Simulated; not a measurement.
# From three elastic constants to directional properties of GaP

The calculation used DFT HSE06, scalar-relativistic, plane waves, PAW. Settings: 420 eV plane-wave cutoff, Γ-centred 10×10×10 mesh, Fermi-Dirac smearing of 0.15 eV. No spin polarisation.

The cell is fixed (symmetry leaves no force on the atoms) and stands under -0.3 GPa:
```yaml
crystal:
  lattice:
    - [0.00000, 2.56070, 2.56070]
    - [2.56070, 0.00000, 2.56070]
    - [2.56070, 2.56070, 0.00000]
  atoms:
    - { symbol: Ga, position: [0.00000, 0.00000, 0.00000] }
    - { symbol: P, position: [0.50000, 0.50000, 0.50000] }
```

The cell is the ideal cubic rocksalt prototype; this isn't the usual structure of the compound. In a metal, frequencies and elastic constants depend on the k mesh and the smearing, soft modes and shear constants most.

With ions relaxed, on the cubic axes: C11 = 194.1, C12 = 52.1, C44 = 30.7 GPa. The density is 4.979 g/cm³.

Question: Is the crystal stable against strain, and how anisotropic is it?

Answer: Born's conditions hold: C11 + 2C12 = 298.4, C11 − C12 = 142.0 and C44 = 30.7 GPa are all positive. B = (C11 + 2C12)/3 = 99.5 GPa. The two shear moduli are C44 and C′ = (C11 − C12)/2 = 71.0 GPa, so Zener's ratio is A = C44/C′ = 0.43: the shear C44 is the soft one, as in NaCl, KCl, the halide perovskites and the bcc metals V, Nb, Cr and Mo. The Cauchy pressure C12 − C44 is 21.4 GPa; it would vanish for pair forces between atoms on inversion centres at zero pressure, and a positive value is usual with metallic or many-body binding.

Question: Give the sound speeds along the three symmetry directions.

Answer: The Christoffel equation gives ρv² for each branch:
```tsv
direction	branch	ρv²	GPa	v (m/s)
[100]	L	C11	194.1	6244
[100]	T (×2)	C44	30.7	2483
[110]	L	(C11 + C12 + 2C44)/2	153.8	5558
[110]	T, u ∥ [001]	C44	30.7	2483
[110]	T, u ∥ [1-10]	(C11 − C12)/2	71.0	3776
[111]	L	(C11 + 2C12 + 4C44)/3	140.4	5310
[111]	T (×2)	(C11 − C12 + C44)/3	57.6	3400
```

Question: How does Young's modulus depend on direction?

Answer: Inverting gives S11 = 5.813, S12 = -1.231, S44 = 32.573 TPa⁻¹. Along a unit vector (l, m, n), 1/E = S11 − 2(S11 − S12 − S44/2)(l²m² + m²n² + n²l²), where the last bracket is 0, 1/4 and 1/3 for [100], [110] and [111]: E = 172, 96 and 84 GPa. With A < 1 the cube edge is stiffest. For a film on (001), the biaxial modulus is C11 + C12 − 2C12²/C11 = 218 GPa and the normal strain is −2C12/C11 = -0.54 times the in-plane one.

Cost: 2 runs of about 22 core-minutes in all, on Intel Xeon Platinum 8488C (Sapphire Rapids) (shared hosts).

The elastic anisotropy follows the bond directions of the rocksalt lattice. Strain along a cube axis directly stretches or compresses the Ga–P contacts, so C11 is large and Young's modulus peaks along [100]. The C44 shear instead tilts the right angles between these contacts and leaves their lengths unchanged to first order. Its low value suggests that angular restoring forces are weak, plausibly because the valence electrons are spread over six neighbours rather than held in four directed sp³ bonds. In the tetrahedral ground-state structure the bonds lie along ⟨111⟩, and the stiffest direction turns with them, so these directional properties should not be carried over to ordinary GaP. With both sites on inversion centres and little residual stress, the positive Cauchy pressure points to forces beyond central pair interactions, but does not by itself establish metallic bonding. Born stability covers only homogeneous strain and leaves open a phonon instability at finite wavevector, a relevant possibility because compressed GaP is known to adopt an orthorhombic distortion of rocksalt.
